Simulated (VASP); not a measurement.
# HfB (Fm-3m) in VASP: further runs

The runs below take HfB through single point, with PBE.

Program: VASP 6.6.1. These are calculated values, not measurements. Logs are shortened: lines on timing, memory, paths and dates and some standing lists are left out, and cuts for length are marked.

## 1. Starting point

Symmetry: Fm-3m, No. 225, cubic system. The conventional cell has a = 4.620 Å, b = 4.620 Å, c = 4.620 Å, α = 90.00°, β = 90.00°, γ = 90.00°. Hf (site symmetry m-3m) has 6 B at 2.31 Å as nearest neighbours. B (site symmetry m-3m) is surrounded by 6 Hf at 2.31 Å.

The cell comes from a database or a generator and needn't be the stable form of this composition.

## 2. Single point, PBE

The input, INCAR:

```
SYSTEM = HfB
PREC = Accurate ; ENCUT = 520
EDIFF = 1E-6 ; ISMEAR = 0
SIGMA = 0.05 ; LREAL = .False.
LASPH = .True. ; NELM = 100
ALGO = Normal ; ISIF = 2
LWAVE = .False. ; LCHARG = .False.
GGA = PE ; NBANDS = 14
```

The input, KPOINTS:

```
regular mesh
0
Gamma
  12 12 12
  0 0 0
```

The input, POSCAR:

```
HfB
1.0
    0.0000000000      2.3100005622      2.3100005622
    2.3100005622      0.0000000000      2.3100005622
    2.3100005622      2.3100005622      0.0000000000
Hf B
1 1
Direct
    0.5000000000      0.5000000000      0.5000000000
    0.0000000000      0.0000000000      0.0000000000
```

Potentials or basis: VASP PAW PBE potentials, release 64 (Hf_pv, B).

Command:

```
$ cat potpaw_PBE.64/Hf_pv/POTCAR potpaw_PBE.64/B/POTCAR > POTCAR
$ mpirun -np 1 vasp_std > vasp.out
```

OUTCAR:

```text
SYSTEM = HfB
   PREC = Accurate
   ENCUT = 520
   EDIFF = 1E-6
   ISMEAR = 0
   LREAL = .False.
   LASPH = .True.
   NELM = 100
   ISIF = 2
   GGA = PE

 ion  position               nearest neighbor table
   1  0.500  0.500  0.500-   2 2.31   2 2.31   2 2.31   2 2.31   2 2.31   2 2.31
   2  0.000  0.000  0.000-   1 2.31   1 2.31   1 2.31   1 2.31   1 2.31   1 2.31

  LATTYP: Found a face centered cubic cell.
 ALAT       =     4.6200011244

  Lattice vectors:

 A1 = (   0.0000000000,   2.3100005622,   2.3100005622)
 A2 = (   2.3100005622,   0.0000000000,   2.3100005622)
 A3 = (   2.3100005622,   2.3100005622,   0.0000000000)

Analysis of symmetry for initial positions (statically):
=====================================================================
 Subroutine PRICEL returns:
 Original cell was already a primitive cell.

 Routine SETGRP: Setting up the symmetry group for a
 face centered cubic supercell.

 Subroutine GETGRP returns: Found 48 space group operations
 (whereof 48 operations were pure point group operations)
 out of a pool of 48 trial point group operations.

The static configuration has the point symmetry O_h .

Analysis of symmetry for dynamics (positions and initial velocities):
=====================================================================
 Subroutine PRICEL returns:
 Original cell was already a primitive cell.

 Routine SETGRP: Setting up the symmetry group for a
 face centered cubic supercell.

 Subroutine GETGRP returns: Found 48 space group operations
 (whereof 48 operations were pure point group operations)
 out of a pool of 48 trial point group operations.

The dynamic configuration has the point symmetry O_h .

 Subroutine INISYM returns: Found 48 space group operations
 (whereof 48 operations are pure point group operations),
 and found     1 'primitive' translations

----------------------------------------------------------------------------------------

                                     Primitive cell

  volume of cell :      24.6528

  direct lattice vectors                    reciprocal lattice vectors
     0.000000000  2.310000562  2.310000562    -0.216450164  0.216450164  0.216450164
     2.310000562  0.000000000  2.310000562     0.216450164 -0.216450164  0.216450164
     2.310000562  2.310000562  0.000000000     0.216450164  0.216450164 -0.216450164

  length of vectors
     3.266834124  3.266834124  3.266834124     0.374902681  0.374902681  0.374902681

  position of ions in fractional coordinates (direct lattice)
     0.500000000  0.500000000  0.500000000
     0.000000000  0.000000000  0.000000000

  ion indices of the primitive-cell ions
   primitive index   ion index
                 1           1
                 2           2

----------------------------------------------------------------------------------------

 KPOINTS: regular mesh

Automatic generation of k-mesh.
 Grid dimensions read from file:
 generate k-points for:   12   12   12

 Generating k-lattice:

  Cartesian coordinates                     Fractional coordinates (reciprocal lattice)
    -0.018037514  0.018037514  0.018037514     0.083333333  0.000000000  0.000000000
     0.018037514 -0.018037514  0.018037514     0.000000000  0.083333333  0.000000000
     0.018037514  0.018037514 -0.018037514     0.000000000  0.000000000  0.083333333

  Length of vectors
     0.031241890  0.031241890  0.031241890

  Shift w.r.t. Gamma in fractional coordinates (k-lattice)
     0.000000000  0.000000000  0.000000000

 Subroutine IBZKPT returns following result:
 ===========================================

 Found     72 irreducible k-points:

 Following reciprocal coordinates:
            Coordinates               Weight
  0.000000  0.000000  0.000000      1.000000
  0.083333  0.000000  0.000000      8.000000
  0.166667  0.000000  0.000000      8.000000
  0.250000  0.000000  0.000000      8.000000
  0.333333  0.000000  0.000000      8.000000
  0.416667  0.000000  0.000000      8.000000
[... 16 lines left out ...]
  0.500000  0.166667  0.000000     24.000000
 -0.416667  0.166667  0.000000     24.000000
 [... further k-points ...]
   k-points           NKPTS =     72   k-points in BZ     NKDIM =     72   number of bands    NBANDS=     14
   number of dos      NEDOS =    301   number of ions     NIONS =      2
   total plane-waves  NPLWV =  13824
   dimension x,y,z NGX =    24 NGY =   24 NGZ =   24
   dimension x,y,z NGXF=    48 NGYF=   48 NGZF=   48
   ions per type =               1   1
   NGX,Y,Z   is equivalent  to a cutoff of  12.21, 12.21, 12.21 a.u.
   NGXF,Y,Z  is equivalent  to a cutoff of  24.43, 24.43, 24.43 a.u.
 SYSTEM =  HfB
   PREC   = accura    normal or accurate (medium, high low for compatibility)
   ISTART =      0    job   : 0-new  1-cont  2-samecut
   ICHARG =      2    charge: 1-file 2-atom 10-const
   ISPIN  =      1    spin polarized calculation?
   LNONCOLLINEAR =      F non collinear calculations
   LSORBIT =      F    spin-orbit coupling
   LASPH  =      T    aspherical Exc in radial PAW
   ENCUT  =  520.0 eV  38.22 Ry    6.18 a.u.   6.07  6.07  6.07*2*pi/ulx,y,z
   NELM   =    100;   NELMIN=  2; NELMDL= -5     # of ELM steps
   EDIFF  = 0.1E-05   stopping-criterion for ELM
   LREAL  =      F    real-space projection
   EDIFFG = 0.1E-04   stopping-criterion for IOM
   NSW    =      0    number of steps for IOM
   IBRION =     -1    ionic relax: 0-MD 1-quasi-New 2-CG
   NFREE  =      0    steps in history (QN), initial steepest desc. (CG)
   ISIF   =      2    stress and relaxation
   ISYM   =      2    0-nonsym 1-usesym 2-fastsym
   POTIM  = 0.5000    time-step for ionic-motion
   TEBEG  =    0.0;   TEEND  =   0.0 temperature during run
   PSTRESS=    0.0 pullay stress
   NELECT =      13.0000    total number of electrons
   NUPDOWN=      -1.0000    fix difference up-down
   EMIN   =  10.00;   EMAX   =-10.00  energy-range for DOS
   EFERMI =   0.00;   METHOD = LEGACY
   ISMEAR =     0;   SIGMA  =   0.05  broadening in eV -4-tet -1-fermi 0-gaus
   EFERMI_NEDOS =   21; number of points for ismear=-14 and -15
   IALGO  =     38    algorithm
   IMIX   =      4    mixing-type and parameters
     AMIX     =   0.40;   BMIX     =  1.00
     AMIX_MAG =   1.60;   BMIX_MAG =  1.00
  volume/ion in A,a.u.               =      12.33        83.18
  Fermi-wavevector in a.u.,A,eV,Ry     =   1.322616  2.499382 23.800860  1.749314
  Thomas-Fermi vector in A             =   2.452284
   LORBIT       =      0    0 simple, 1 ext, 2 COOP (PROOUT), +10 PAW based schemes
   GGA     = PE    functional components
   LHFCALC =     F    Hartree Fock is set to
   AEXX    =    0.0000 exact exchange contribution
   IVDW    =     0    specifies the selected vdW correction
   LEPSILON=     F    determine dielectric tensor
   LRPA    =     F    only Hartree local field effects (RPA)
 non-spin polarized calculation
 Gauss-broadening in eV      SIGMA  =   0.05
  energy-cutoff  :      520.00
  volume of cell :       24.65
 maximum number of plane-waves:       684
   NGX = 13   NGY = 13   NGZ = 13

 number of electron      13.0000002 magnetization

 Free energy of the ion-electron system (eV)
  ---------------------------------------------------
  ext. energy  EPLUGINS =         0.00000000
  ---------------------------------------------------
  free energy    TOTEN  =       -17.15743472 eV

  energy without entropy =      -17.15652644  energy(sigma->0) =      -17.15698058

 E-fermi :   5.1278     XC(G=0): -12.3029

 val. band max:        5.1064323153   @ k =   0.2500   0.0833   0.0000
 cond. band min:       5.1367759707   @ k =   0.5000   0.2500   0.0000
 fundamental gap:      0.0303436554
 Fermi energy:         5.1278099792

 k-point     1 :       0.0000    0.0000    0.0000
  band No.  band energies     occupation
      1     -23.1734      2.00000
      2     -23.1734      2.00000
      3     -23.1734      2.00000
      4      -4.4461      2.00000
      5       7.3266      0.00000
      6       7.3266      0.00000
      7       7.3266      0.00000
      8       9.0871      0.00000
      9       9.0871      0.00000
     10       9.0871      0.00000
     11       9.3528      0.00000
     12       9.3528      0.00000
     13      16.8018      0.00000
     14      18.1406      0.00000

 k-point     2 :       0.0833    0.0000    0.0000
  band No.  band energies     occupation
      1     -23.2258      2.00000
      2     -23.1786      2.00000
      3     -23.1786      2.00000
      4      -4.2447      2.00000
      5       6.6464      0.00000
      6       7.1229      0.00000
      7       7.1229      0.00000
      8       8.0891      0.00000
      9       8.0891      0.00000
     10       9.4455      0.00000
     11      10.9590      0.00000
     12      10.9590      0.00000
     13      17.3182      0.00000
     14      18.3665      0.00000

 k-point     3 :       0.1667    0.0000    0.0000
  band No.  band energies     occupation
      1     -23.3662      2.00000
      2     -23.1930      2.00000
      3     -23.1930      2.00000
      4      -3.6695      2.00000
      5       5.4092      0.00000
      6       6.0914      0.00000
      7       6.0914      0.00000
      8       8.3574      0.00000
      9       8.3574      0.00000
     10       9.8902      0.00000
     11      12.9071      0.00000
     12      12.9071      0.00000
     13      18.6273      0.00000
     14      18.8959      0.00000

 k-point     4 :       0.2500    0.0000    0.0000
  band No.  band energies     occupation
      1     -23.5518      2.00000
      2     -23.2125      2.00000
      3     -23.2125      2.00000
      4      -2.8004      2.00000
      5       4.1286      2.00000
      6       5.0951      1.64520
      7       5.0951      1.64520
      8       9.1599      0.00000
      9       9.1599      0.00000
     10      10.2859      0.00000
     11      14.9642      0.00000
     12      14.9642      0.00000
     13      18.5885      0.00000
     14      20.2799      0.00000

 k-point     5 :       0.3333    0.0000    0.0000
  band No.  band energies     occupation
      1     -23.7310      2.00000
      2     -23.2319      2.00000
      3     -23.2319      2.00000
      4      -1.7513      2.00000
      5       2.9234      2.00000
      6       4.3566      2.00000
      7       4.3566      2.00000
      8      10.1950      0.00000
      9      10.1950      0.00000
     10      10.8428      0.00000
     11      16.9699      0.00000
[... 276 lines left out ...]
 k-point    22 :       0.4167    0.1667    0.0000
  band No.  band energies     occupation
      1     -23.7515      2.00000
      2     -23.3264      2.00000
      3     -23.3015      2.00000
      4      -1.0846      2.00000
      5       2.2653      2.00000
      6       4.0966      2.00000
      7       4.8999      2.00000
      8       8.6900      0.00000
      9      11.6973      0.00000
     10      12.4851      0.00000
     11      15.2531      0.00000
     12      16.5385      0.00000
     13      19.2365      0.00000
     14      20.2799      0.00000

 k-point    23 :       0.5000    0.1667    0.0000
  band No.  band energies     occupation
      1     -23.8280      2.00000
      2     -23.3637      2.00000
      3     -23.2973      2.00000
      4      -0.1399      2.00000
      5       1.4334      2.00000
      6       3.9168      2.00000
      7       4.3920      2.00000
      8       9.7158      0.00000
      9      11.9179      0.00000
     10      12.5889      0.00000
     11      15.7194      0.00000
     12      16.6774      0.00000
     13      18.9025      0.00000
     14      20.2824      0.00000

 k-point    24 :      -0.4167    0.1667    0.0000
  band No.  band energies     occupation
      1     -23.8345      2.00000
      2     -23.3893      2.00000
      3     -23.2792      2.00000
      4       0.3733      2.00000
      5       0.9496      2.00000
      6       3.9261      2.00000
      7       4.1244      2.00000
      8      10.8926      0.00000
      9      11.2603      0.00000
     10      12.0987      0.00000
     11      15.9814      0.00000
     12      17.0279      0.00000
     13      18.3690      0.00000
     14      20.3037      0.00000

 [... further k-points ...]

------------------------ aborting loop because EDIFF is reached ----------------------------------------

  FORCE on cell =-STRESS in cart. coord.  units (eV):
  Direction    XX          YY          ZZ          XY          YZ          ZX
  --------------------------------------------------------------------------------------
  -------------------------------------------------------------------------------------
  Total        4.7299888      4.7299888      4.7299888      0.0000000      0.0000000      0.0000000
  in kB      307.4004067    307.4004067    307.4004067      0.0000000      0.0000000      0.0000000
  external PRESSURE =     307.4004067 kB  Pullay stress =       0.0000000 kB

 VOLUME and BASIS-vectors are now :
 -----------------------------------------------------------------------------
  energy-cutoff  :      520.00
  volume of cell :       24.65
      direct lattice vectors                 reciprocal lattice vectors
     0.000000000  2.310000562  2.310000562    -0.216450164  0.216450164  0.216450164
     2.310000562  0.000000000  2.310000562     0.216450164 -0.216450164  0.216450164
     2.310000562  2.310000562  0.000000000     0.216450164  0.216450164 -0.216450164

 POSITION                                       TOTAL-FORCE (eV/Angst)
 -----------------------------------------------------------------------------------
      2.31000      2.31000      2.31000        -0.000000     -0.000000      0.000000
      0.00000      0.00000      0.00000         0.000000      0.000000     -0.000000
 -----------------------------------------------------------------------------------
    total drift:                                0.000000     -0.000000      0.000000

  FREE ENERGIE OF THE ION-ELECTRON SYSTEM (eV)
  ---------------------------------------------------
  free  energy   TOTEN  =       -17.1574347235 eV

  energy  without entropy=      -17.1565264441  energy(sigma->0) =      -17.15698058
```

Run time: 9.6 s. Hardware: 1 thread of Intel Xeon Platinum 8488C (Sapphire Rapids), shared host; peak memory 0.15 GiB.

Results:

| Item | Value |
| --- | --- |
| Free energy | -17.1574 eV |
| Pressure | 30.7 GPa |
| Band gap on the k mesh | none (metal or under the smearing width) |

Caveat: the pressure on the cell as given is tens of GPa. Spin-orbit coupling is left out, which matters for the levels of Hf.

(Part 1 of 2 ends here.)
